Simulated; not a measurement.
An input and the part of its output that reports the observables at the nuclei.

The cell is a diffraction structure from the COD, relaxed with PBE at fixed cell and then changed (atom 7 (O) moved by 0.15 Å).

```yaml
crystal:
  lattice:
    - [7.298, 0.0, 0.0]
    - [-3.649, 6.3202533968, 0.0]
    - [0.0, 0.0, 3.899]
  atoms:
    - { symbol: W, position: [0.5, 0.0, 0.0] }
    - { symbol: W, position: [0.5, 0.5, 0.0] }
    - { symbol: W, position: [0.0, 0.5, 0.0] }
    - { symbol: O, position: [0.5, 0.0, 0.5] }
    - { symbol: O, position: [0.5, 0.5, 0.5] }
    - { symbol: O, position: [0.0, 0.5, 0.5] }
    - { symbol: O, position: [0.2321202047, 0.4231332567, 0.0] }
    - { symbol: O, position: [0.7884333716, 0.2115666284, 0.0] }
    - { symbol: O, position: [0.5768667433, 0.7884333716, 0.0] }
    - { symbol: O, position: [0.7884333716, 0.5768667433, 0.0] }
    - { symbol: O, position: [0.2115666284, 0.7884333716, 0.0] }
    - { symbol: O, position: [0.4231332567, 0.2115666284, 0.0] }
kpoints:
  mp_grid: { grid: [4, 4, 6] }
scf:
  occupations: { method: fermi_dirac, width: 0.02 }
hamiltonian:
  xc: pbe
  pseudopotentials: { kind: paw }
output:
  forces: true
  stress: true
  populations: true
  efg: { quadrupole_moments_barn: { O: -0.02558 }, contact_densities: true }
```

```sh
dft run input.yaml --threads 1 --pin off --max-ram 2560MiB --backend cpu --events-out ev --progress --plain --runs-dir out
```

Of the output, the block on the nuclei alone is shown; the set-up, the SCF iterations, energies, forces and stress are cut. One atom of each set with nearly equal values is shown.

```
--- PAW observables at the nuclei: V_zz in 10²¹ V/m², potentials from the cell's mean, atoms counted from 1 ---
  atom   1  W  V_zz =   +18.924017   η = 0.6228   by run symmetry: allowed
            electrostatic potential = -14798.309604 V   contact ρ = 8822135.815527 e/Å³
  atom   2  W  V_zz =   -33.327344   η = 0.7259   by run symmetry: allowed
            electrostatic potential = -14798.884311 V   contact ρ = 8822155.689291 e/Å³
  atom   3  W  V_zz =   -22.918342   η = 0.1831   by run symmetry: allowed
            electrostatic potential = -14797.892402 V   contact ρ = 8822122.929435 e/Å³
  atom   4  O  V_zz =    +4.432268   η = 0.2587   by run symmetry: allowed   C_q = -2.7415 MHz
            electrostatic potential = -622.081479 V   contact ρ = 2157.344967 e/Å³
  atom   5  O  V_zz =    +4.813885   η = 0.5563   by run symmetry: allowed   C_q = -2.9775 MHz
            electrostatic potential = -622.422389 V   contact ρ = 2157.187246 e/Å³
  atom   6  O  V_zz =    +4.166490   η = 0.5242   by run symmetry: allowed   C_q = -2.5771 MHz
            electrostatic potential = -621.765527 V   contact ρ = 2157.445110 e/Å³
  atom   7  O  V_zz =    +2.355355   η = 0.2608   by run symmetry: allowed   C_q = -1.4568 MHz
            electrostatic potential = -621.875357 V   contact ρ = 2157.940555 e/Å³
  atom   8  O  V_zz =    +2.061427   η = 0.2511   by run symmetry: allowed   C_q = -1.2750 MHz
            electrostatic potential = -621.742411 V   contact ρ = 2157.689435 e/Å³
  atom   9  O  V_zz =    +2.152765   η = 0.1470   by run symmetry: allowed   C_q = -1.3315 MHz
            electrostatic potential = -622.058948 V   contact ρ = 2157.594107 e/Å³
  atom  10  O  V_zz =    +2.133503   η = 0.0323   by run symmetry: allowed   C_q = -1.3196 MHz
            electrostatic potential = -621.893962 V   contact ρ = 2157.842803 e/Å³
  atom  11  O  V_zz =    +1.837138   η = 0.4023   by run symmetry: allowed   C_q = -1.1363 MHz
            electrostatic potential = -621.753176 V   contact ρ = 2157.766503 e/Å³
  atom  12  O  V_zz =    +2.086732   η = 0.0847   by run symmetry: allowed   C_q = -1.2907 MHz
            electrostatic potential = -622.069882 V   contact ρ = 2157.684946 e/Å³
```

Hardware: 1 thread of Arm Neoverse V2 (aarch64; 8 cores open to the job, memory cap 2.5 GiB, no GPU), a shared host with a load of 0.5 a core. Wall time 56 s, CPU time 56 s, peak memory 0.57 GiB.

At this cell the PBE pressure is 4 GPa (principal stresses up to 15 GPa in size), so it isn't the equilibrium cell of PBE. Without spin–orbit coupling the gradients at and beside W can be off by some per cent, at some sites by more. With a gap of 0.4 eV on this mesh, the gradients can still move by some per cent as the k-mesh gets denser. The atoms aren't relaxed after the move (largest force 5.5 eV/Å).
